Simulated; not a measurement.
Input

```yaml
crystal:
  lattice:
    - [4.5502851155, 0.0, 0.0]
    - [0.0, 4.5502851155, 0.0]
    - [0.0, 0.0, 4.5502851155]
  atoms:
    - { symbol: Fe, position: [0.0, 0.0, 0.0], spin: 2.5 }
    - { symbol: Fe, position: [0.5, 0.5, 0.5], spin: 2.5 }
    - { symbol: Fe, position: [0.25, 0.0, 0.5], spin: 2.5 }
    - { symbol: Fe, position: [0.75, 0.0, 0.5], spin: 2.5 }
    - { symbol: Fe, position: [0.5, 0.25, 0.0], spin: 2.5 }
    - { symbol: Fe, position: [0.5, 0.75, 0.0], spin: 2.5 }
    - { symbol: Fe, position: [0.0, 0.5, 0.25], spin: 2.5 }
    - { symbol: Fe, position: [0.0, 0.5, 0.75], spin: 2.5 }
hamiltonian:
  xc: revpbe
  pseudopotentials:
    kind: paw
    paw:
      Fe: "pseudopotentials/Fe.paw"
basis:
  ecutwfc: 420
  fft_grid_basis: typed
kpoints:
  mp_grid: { grid: [6, 6, 6], shift: [0, 0, 0] }
magnetization:
  spin_polarized: true
scf:
  occupations: { method: fermi_dirac, width: 0.05 }
relax:
  max_steps: 60
  f_tol: 0.01
  cell: {}
output:
  write_density: true
  write_potential: true
  elf: true
  volumetric_format: npy
```

and its output:

```
Engine: dft, aarch64-unknown-linux-gnu
Pseudopotentials: kind: paw
Pseudopotential: Fe, paw, valence charge 16, recommended cutoff 420 eV (normal) 
Functional definition: revPBE
  parameter kappa = 1.245
  parameter beta = 0.06672455060314922
  exchange = pbe_x(kappa = kappa, mu = beta*pi^2/3)
  correlation = pbe_c(beta = beta)
Crystal: 8 atoms, lattice volume = 94.214 Å³
Basis set: ecut = 420 eV, 1839 PW (Γ), exchange–correlation on 64×64×64 points (8 copies of the dense FFT grid, shifted against one another)
Bands: 89, of which v1, the nominal top of the filled ones, is band 64 counted from 1 (63 counted from 0)
Symmetry: 48 space group operations
Space group: Pm-3n (ITA 223), of the structure as read, at distance tolerance 4.6e-5 Å
Magnetic group: BNS 223.104 (UNI 1606), of the structure as read, at distance tolerance 4.6e-5 Å
k-points: 20 of 216
Non-local potential: Fe, projectors of the file, l = 0: 3, l = 1: 2, l = 2: 3, l = 3: 1
PAW form: soft (Blöchl's): semilocal exchange-correlation on the pseudo side does not see the compensation charge
PAW frozen core: Fe, regenerated for the run's functional, and the local potential with it (the file was generated under x = pbe(κ = 0.804, μ = 0.2195149727645171), c = pbe(β = 0.06672455060314922))
PAW one-centre angular grid: Fe, 590 points (default); XC on 64 Gauss nodes
Initial density: superposition of atomic densities (chi_scale 0.1, normalization cell)
Starting moments: Σ|m| = 20 μB on 8 of 8 sites
Initial wavefunctions: pseudopotential atomic-orbital guess
Functional: x = revpbe(κ = 1.245, μ = 0.2195149727645171), c = pbe(β = 0.06672455060314922)
SCF iter   1: F=—  HF=-35869.332910 eV  |F-HF|=—  |Δ(HF+E_count)|=         —  Δρ=7.29e-2 (↑5.04e-2 ↓7.29e-2)  dr2=8.62e0  dr2_m=4.41e-1  M=17.746 μB ∫|m|=18.173 μB  β_m=0.30  ethr=3.10e-3  ⟨swp⟩=5.0  Hψ=11016  notcnv=0  defer=78
Mixer restart at iter 1: flushing history
spin=Collinear: Kerker preconditioning applied to the charge; magnetization (m = ρ↑ − ρ↓) channel mixes plain (no charge-response kernel on spin).
SCF iter   2: F=—  HF=-35866.685047 eV  |F-HF|=—  |Δ(HF+E_count)|=    2.65e0  Δρ=3.99e-2 (↑1.32e-2 ↓3.99e-2)  dr2=1.06e0  dr2_m=4.38e-1  M=18.136 μB ∫|m|=18.680 μB  β_m=0.39  ethr=3.10e-3  ⟨swp⟩=2.6  Hψ=5763  notcnv=0  defer=338
SCF iter   3: F=—  HF=-35868.499661 eV  |F-HF|=—  |Δ(HF+E_count)|=    1.81e0  Δρ=1.77e-2 (↑1.77e-2 ↓1.61e-2)  dr2=6.72e-2  dr2_m=2.15e-1  M=18.225 μB ∫|m|=18.963 μB  β_m=0.66  ethr=8.30e-4  ⟨swp⟩=2.1  Hψ=4819  notcnv=0  defer=338
SCF iter   4: F=—  HF=-35870.344822 eV  |F-HF|=—  |Δ(HF+E_count)|=         —  Δρ=1.98e-2 (↑1.98e-2 ↓4.55e-3)  dr2=2.01e-1  dr2_m=1.12e-1  M=18.566 μB ∫|m|=19.539 μB  β_m=0.66  ethr=5.25e-5  ⟨swp⟩=2.7  Hψ=7132  notcnv=0  defer=363
...
  k-point 1 ↑: bands = ["-70.8491", "-70.8118", "-70.8069", "-70.8056", "-70.7819", "-70.7441", "-70.7395", "-70.7395", "-37.0552", "-37.0402", "-36.9982", "-36.9341", "-36.9341", "-36.9190", "-36.8738", "-36.8738", "-36.8532", "-36.7559", "-36.7553", "-36.7553", "-36.7414", "-36.7414", "-36.7348", "-36.7164", "-36.7097", "-36.7000", "-36.7000", "-36.6917", "-36.6917", "-36.5394", "-36.5034", "-36.5034", "9.3681", "12.5627", "12.8218", "12.9760", "13.4097", "13.4097", "13.7251", "13.7907", "13.8458", "13.8458", "13.8864", "13.9656", "14.1776", "14.1776", "14.3107", "14.4760", "14.8322", "14.8646", "14.8991", "14.8991", "14.9024", "15.0667", "15.3550", "15.4336", "15.4336", "15.8515", "15.9185", "15.9185", "15.9397", "16.2605", "16.2605", "16.3260", "16.3399", "16.3597", "16.6862", "16.8615", "16.8733", "16.8733", "16.9754", "16.9754", "16.9913", "17.9009", "19.0322", "19.0322", "20.3543", "20.5410", "22.0280", "24.2035", "24.2035", "24.3253", "25.1472", "26.7137", "27.0723", "27.0723", "27.1794", "28.9152", "28.9152"]
  k-point 2 ↑: bands = ["-70.8403", "-70.8186", "-70.8025", "-70.7997", "-70.7819", "-70.7566", "-70.7395", "-70.7395", "-37.0581", "-37.0452", "-36.9303", "-36.9303", "-36.9108", "-36.8829", "-36.8829", "-36.8712", "-36.8175", "-36.7652", "-36.7652", "-36.7549", "-36.7514", "-36.7392", "-36.7391", "-36.7389", "-36.7389", "-36.6906", "-36.6906", "-36.6878", "-36.6878", "-36.6376", "-36.5041", "-36.5041", "9.9983", "11.9899", "12.7010", "12.9454", "13.3876", "13.3876", "13.6052", "13.7262", "13.7262", "13.8550", "13.9472", "14.0743", "14.1715", "14.3104", "14.3104", "14.5688", "14.9068", "14.9252", "14.9252", "14.9275", "15.0059", "15.2603", "15.3230", "15.3230", "15.5146", "15.5948", "15.8135", "15.8135", "15.9172", "16.2213", "16.2338", "16.4060", "16.4378", "16.4378", "16.7547", "16.7547", "16.7796", "16.9038", "16.9242", "16.9894", "17.2946", "17.2946", "19.2904", "19.2904", "20.1619", "20.3555", "22.7210", "22.7210", "23.1425", "23.3231", "25.5645", "27.2605", "27.5485", "27.5485", "27.8729", "29.2932", "29.5808"]
  k-point 19 ↓: bands = ["-67.8669", "-67.8669", "-67.8645", "-67.8645", "-67.8645", "-67.8645", "-67.8645", "-67.8645", "-34.0832", "-34.0832", "-34.0832", "-34.0832", "-34.0832", "-34.0832", "-33.9195", "-33.9195", "-33.9195", "-33.9195", "-33.9195", "-33.9195", "-33.9162", "-33.9162", "-33.8303", "-33.8303", "-33.8303", "-33.8303", "-33.8178", "-33.8178", "-33.8178", "-33.8178", "-33.8178", "-33.8178", "13.8268", "13.8268", "13.8268", "13.8268", "13.8268", "13.8268", "13.9102", "13.9102", "15.9898", "15.9898", "15.9898", "15.9898", "16.5595", "16.5595", "16.5595", "16.5595", "16.5595", "16.5595", "16.7121", "16.7121", "16.7121", "16.7121", "16.7121", "16.7121", "18.5309", "18.5309", "18.5309", "18.5309", "18.5309", "18.5309", "19.3687", "19.3687", "19.3687", "19.3687", "19.3687", "19.3687", "19.4841", "19.4841", "19.4841", "19.4841", "20.0731", "20.0731", "20.0731", "20.0731", "20.0731", "20.0731", "20.1993", "20.1993", "31.9129", "31.9129", "31.9129", "31.9129", "31.9129", "31.9129", "32.1081", "32.1081", "32.1081"]
--- Relaxed structure (5 steps of the walk, 5 accepted, 1 SCFs on fresh bases) ---
  F+E_penalty+E_count = -35870.51118267 eV   max|allowed force component| = 7.199e-17 eV/Å   (the final SCF, on the basis selected at the relaxed cell)
  cell:  # Å, volume = 96.4303 Å³
    - [4.585687934071828, -7.623472696532809e-34, -2.0864241064195054e-34]
    - [-1.5246945393065616e-34, 4.585687934071828, 1.6049416203226965e-35]
    - [-4.81482486096809e-34, 1.6049416203226965e-35, 4.585687934071828]
  atoms:
    - { symbol: Fe, position: [-7.879538120314268e-35, -4.92545941803848e-35, -5.0702396018108944e-36] }
    - { symbol: Fe, position: [0.5, 0.5, 0.5] }
    - { symbol: Fe, position: [0.25, 3.1062090327705515e-34, 0.5] }
    - { symbol: Fe, position: [0.75, -6.820184836322645e-36, 0.5] }
    - { symbol: Fe, position: [0.5, 0.25, -3.152366361125902e-35] }
    - { symbol: Fe, position: [0.5, 0.75, -1.3888047604960268e-35] }
    - { symbol: Fe, position: [1.1872351806740346e-34, 0.5, 0.25] }
    - { symbol: Fe, position: [5.876242364598767e-35, 0.5, 0.75] }
```

Launched by

```sh
dft run input.yaml --threads 4 --pin off --max-ram 8192MiB --backend cpu --events-out ev --progress --plain --runs-dir out
```

On 4 threads of Arm Neoverse N1 (shared host) this took about 87 s of wall time and 330 s of CPU time, with 0.67 GiB at the peak.
